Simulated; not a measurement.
# WO3: 17O NMR of the central transition

Cell: a structure deposited in the COD, its atoms then relaxed with PBE in this cell.

Space group P4/nmm:1 (No. 129); a = 5.5580, c = 3.7450 Å.

```
site  Wyckoff  site symmetry       x       y       z
   W       2c            4mm  0.5000  0.0000  0.9935
  O3       2c            4mm  0.5000  0.0000  0.4989
  O5       4d          ..2/m  0.2500  0.7500  0.0000
```

One atom of each set is listed.

The numbers come from a DFT calculation (PBE, plane waves and PAW, with spin–orbit coupling, 420 eV cutoff, Γ-centred 6×6×8 k-points, Fermi–Dirac smearing 0.02 eV).

17O has I = 5/2 and Q = -25.58 mb (Pyykkö 2018); at 28.2 T its Larmor frequency is ν₀ = 162.8 MHz. Only the quadrupole interaction is simulated: positions count from each site's isotropic chemical shift, and J coupling is left out, as are shift anisotropy and dipolar coupling, which fast spinning averages.

(1) Simulate the second-order pattern (fast magic-angle spinning, Gaussian broadening 0.01 kHz) of site O5 (2 W at 1.97 Å, angle 180°).

## Answers

(1) The calculation gives C_Q = -2.96 MHz and η = 0.23, so ν_Q = 0.445 MHz and the centre of gravity lies at -2.02 ppm (-0.330 kHz).

(offset (kHz), height): (-0.8560, 0), (-0.8345, 0), (-0.8131, 5), (-0.7916, 7), (-0.7702, 7), (-0.7487, 7), (-0.7273, 7), (-0.7059, 7), (-0.6844, 8), (-0.6630, 8), (-0.6415, 8), (-0.6201, 8), (-0.5986, 8), (-0.5772, 11), (-0.5557, 36), (-0.5343, 43), (-0.5128, 49), (-0.4914, 63), (-0.4700, 94), (-0.4485, 70), (-0.4271, 59), (-0.4056, 55), (-0.3842, 52), (-0.3627, 51), (-0.3413, 51), (-0.3198, 51), (-0.2984, 52), (-0.2770, 53), (-0.2555, 56), (-0.2341, 60), (-0.2126, 67), (-0.1912, 84), (-0.1697, 100), (-0.1483, 73), (-0.1268, 63), (-0.1054, 56), (-0.0839, 51), (-0.0625, 13), (-0.0411, 0), (-0.0196, 0)

At O5 V_zz points along the line of its two bonds (within 2°).

At this cell the PBE pressure is -6 GPa (principal stresses up to 15 GPa in size), so it isn't the equilibrium cell of PBE. The entry's cell may itself be off. With a gap of 0.3 eV on this mesh, the gradients can still move by some per cent as the k-mesh gets denser. The database positions were far from equilibrium, so the relaxed structure may not be the compound's real one.

Run time: the run behind this (8 atoms in its input) took 54 s of wall time on one thread of Intel Xeon 6975P-C (Granite Rapids), with a peak memory of 1 GiB. Command: `dft run input.yaml --threads 1 --pin off --max-ram 3072MiB --backend cpu --events-out ev --progress --plain --runs-dir out`. The host was shared, so the time is rough. The program was a development build.
